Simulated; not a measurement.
Theory: DFT PBE, scalar-relativistic, plane waves, PAW. All cells share a 420 eV cutoff and Γ-centred k meshes spaced about 0.3 Å⁻¹ or finer (0.25 for metals, 2π included). No spin polarisation.

This relaxed Mg2GeN2 cell comes from a structure search over trial cells.

```xyz
5
Lattice="1.5914 0.9188 7.7810 -1.5914 0.9188 7.7810 0.0000 -1.8376 7.7810" Properties=species:S:1:pos:R:3 pbc="T T T"
Mg    0.0000    0.0000   11.5012
Mg    0.0000    0.0000    1.6603
Ge    0.0000    0.0000   14.2719
N     0.0000    0.0000   18.2590
N     0.0000    0.0000   22.9093
```

Question: Is it a true minimum?

Answer: As far as tested, yes. The phonons at Γ show no imaginary mode. After random moves of the atoms it relaxes back. Other q points weren't tested. The optical modes at Γ run from 73 to 637 cm⁻¹ without the long-range field that lifts LO modes in polar insulators. Mg on its first site has 3 N at 2.10 Å, 3 Mg at 2.76 Å and 1 Ge at 2.77 Å; Mg on its second site is surrounded by 4 N at 2.09–2.11 Å; around Ge lie 3 N at 2.03 Å and 1 Mg at 2.77 Å; around N on its first site lie 6 Mg at 2.10–2.11 Å; 1 more site not described.

Wall-clock times, where recorded: PBE cell relaxation (5 atoms), 2.2 min on one thread; PBE phonon run, 21 min on 3 threads. They ran on Arm Neoverse V2. Each time covers all that its run computed. The hosts were shared, so the times are rough. The program was a development build.
